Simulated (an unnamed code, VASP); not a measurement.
**One calculation of BeH3, two programs**

Contents of INCAR:

```
SYSTEM = BeH3
PREC = Accurate
ENCUT = 600
EDIFF = 1E-6
ISMEAR = 0
SIGMA = 0.1
LREAL = .False.
LASPH = .True.
NELM = 80
ALGO = Normal
ISIF = 3
LWAVE = .False.
LCHARG = .False.
GGA = PE
IBRION = 2
NSW = 90
EDIFFG = -0.04
```

Contents of KPOINTS:

```
regular mesh
0
Gamma
  6 6 6
  0 0 0
```

The input POSCAR:

```
BeH3
1.0
    2.9320737356      0.0000000000      0.0000000000
    0.0000000000      2.9320737356      0.0000000000
    0.0000000000      0.0000000000      2.9320737356
Be H
1 3
Direct
    0.0000000000      0.0000000000      0.0000000000
    0.0000000000      0.5000000000      0.5000000000
    0.5000000000      0.0000000000      0.5000000000
    0.5000000000      0.5000000000      0.0000000000
```

Input for the unnamed code:

```yaml
crystal:
  lattice:
    - [2.9320737356, 0.0, 0.0]
    - [0.0, 2.9320737356, 0.0]
    - [0.0, 0.0, 2.9320737356]
  atoms:
    - { symbol: Be, position: [0.0, 0.0, 0.0] }
    - { symbol: H, position: [0.0, 0.5, 0.5] }
    - { symbol: H, position: [0.5, 0.0, 0.5] }
    - { symbol: H, position: [0.5, 0.5, 0.0] }
basis:
  ecutwfc: 420
kpoints:
  mp_grid: { grid: [6, 6, 6] }
hamiltonian:
  xc: pbe
scf:
  occupations: { method: gaussian, width: 0.1 }
  lower_state_search: "off"
output:
  forces: true
  stress: true
  eigenvalues: true
relax:
  adjacent_minimum: "off"
  f_tol: 0.04
  max_steps: 70
  cell: { stress_tol: 0.4 }
```

Alike in both runs: task relaxation of cell and atoms; functional PBE; k mesh 6 × 6 × 6; occupations gaussian, width 0.1 eV; no spin polarisation.

|  | VASP | unnamed code |
| --- | --- | --- |
| version | VASP 6.6.1 | unnamed code |
| potentials or method | VASP PAW PBE potentials, release 64 (Be, H) | scalar-relativistic, plane waves, PAW |
| plane-wave cutoff (eV) | 600 | 420 |
| valence electrons in the cell | 5 | 5 |

The unnamed code gave:

| Item | Value |
| --- | --- |
| gap on the k mesh at the Fermi level, each at its own relaxed structure (eV) | none |
| relaxed volume (Å³/atom) | 4.24 |
| relaxed cell length with the largest relative difference (Å) | 2.570 |
| energy change over the relaxation (meV/atom) | -198 |

Problem. Which values does VASP return?

Solution. gap on the k mesh at the Fermi level, each at its own relaxed structure (eV): none; relaxed volume (Å³/atom): 4.24; relaxed cell length with the largest relative difference (Å): 2.569; energy change over the relaxation (meV/atom): -197.

A gap of «none» marks a metal or a gap that the smearing closes.

Caveats: the volume moved by over 15 % (VASP).

Time and hardware:

|  | unnamed code | VASP |
| --- | --- | --- |
| wall time | 5.4 s | not given |
| run on | 1 thread | 1 core |
| processor | Intel Xeon Platinum 8259CL (Skylake/Cascade Lake) | AMD EPYC 7R13 |
| launch command | `dft run input.yaml --threads 1 --pin off --max-ram 2560MiB --backend cpu --events-out ev --progress --plain --runs-dir out` | `mpirun -np 1 vasp_std > vasp.out` |

Each time is that of a single run on a host shared with other jobs, which can slow it. The unnamed code's time covers its whole relaxation, of 6 steps. The unnamed code was a development build. These times show the scale of the cost.
